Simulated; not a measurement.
# How far is this ZrTi₅C₆ from the hull?

Method: DFT PBE, scalar-relativistic, plane waves, PAW. All cells share a 420 eV cutoff and Γ-centred k meshes spaced at most about 0.3 Å⁻¹ (about 0.25 or finer for metals, 2π included). No spin polarisation.

Formation energies are uncorrected and refer to the elements' standard structures at the same level.

All energies are static (0 K, no zero-point motion). The reference form of C is held partly by dispersion forces, which this level lacks.

The competitors are the elements and 10 reference phases of this chemical system (from databases or known types, among them Ti2C, Ti3C2, Ti8C5, TiC, Zr10C9, ZrC, ZrTi, ZrTi2), relaxed at the same level; other known phases may be missing.

The candidate was reached from: Zr and Ti ordered on rock salt sites.

```
CELL_PARAMETERS angstrom
3.11258 0.00000 0.00000
0.00000 4.41111 0.00000
0.00000 0.00000 9.34002
ATOMIC_POSITIONS crystal
Zr 0.00000 0.00000 0.00000
Ti 0.00000 0.00000 0.66196
Ti 0.50000 0.50000 0.82731
Ti 0.50000 0.50000 0.17269
Ti 0.00000 0.00000 0.33804
Ti 0.50000 0.50000 0.50000
C 0.00000 0.50000 0.66394
C 0.50000 0.00000 0.82230
C 0.00000 0.50000 0.00000
C 0.50000 0.00000 0.17770
C 0.00000 0.50000 0.33606
C 0.50000 0.00000 0.50000
```

**Question.** Is it stable, and against what?

**Answer.** Not stable. Its formation energy is -0.791 eV/atom. The lowest competing mixture at this composition is this:

```tsv
phase	space group	source	share of atoms	ΔE_f (eV/atom)
TiC	Fm-3m (No. 225)	textbook type	0.8333	-0.831
ZrC	Fm-3m (No. 225)	textbook type	0.1667	-0.858
```

The mixture lies at -0.836 eV/atom, and the candidate lies 45 meV/atom above it. The candidate matches no cell in the subsets of the Crystallography Open Database and the Materials Project at hand. That margin is within the range where metastable phases are often made. Checks: no imaginary mode at Γ (other wave vectors untested).
